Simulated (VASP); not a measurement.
The system is HRh.

```
CELL_PARAMETERS angstrom
0.00000 2.07553 2.07553
2.07553 0.00000 2.07553
2.07553 2.07553 0.00000
ATOMIC_POSITIONS crystal
H 0.00000 0.00000 0.00000
Rh 0.75000 0.75000 0.75000
```

The cell was built by a generator and needn't be a form met in nature.

```yaml
Program: VASP 6.6.1
Task: relaxation of cell and atoms
Functional: revPBE
Dispersion: D3
Potentials_or_basis: VASP PAW PBE potentials, release 64 (H, Rh_pv)
Cutoff: 600 eV
k_mesh: 11 × 11 × 11
Occupations: fermi-dirac, width 0.05 eV
Spin: no spin polarisation
```

At the start: pressure -8.8 GPa; volume 8.94 Å³/atom.

Question: How do energy, volume and symmetry change on relaxing?

Answer: Over 3 steps the energy falls by 12.3 meV/atom and the volume is 8.52 Å³/atom (-4.7 %); space group F-43m (No. 216, to 0.05 Å).

The path:
```csv
step,energy change (eV),largest force (eV/Å),pressure (GPa),volume (Å³)
1,0.0000,0.0000,-8.83,17.88
2,-0.0184,0.0000,5.21,16.64
3,-0.0246,0.0000,0.00,17.03
```

Final structure:
```xyz
2
Lattice="0.0000 2.0422 2.0422 2.0422 0.0000 2.0422 2.0422 2.0422 0.0000" Properties=species:S:1:pos:R:3 pbc="T T T"
H     0.0000    0.0000    0.0000
Rh    3.0633    3.0633    3.0633
```

Caveat: the PAW data sets were made with another functional, which shifts forces and pressure a little; pairwise dispersion overbinds metals, which lowers pressure and volume.

Timing: the revPBE+D3 cell relaxation behind this (2 atoms in its input) took 13 s of wall time on one MPI rank of Intel Xeon 6975P-C (Granite Rapids). Command: `mpirun -np 1 vasp_std > vasp.out`. The host was shared, so the time is rough.
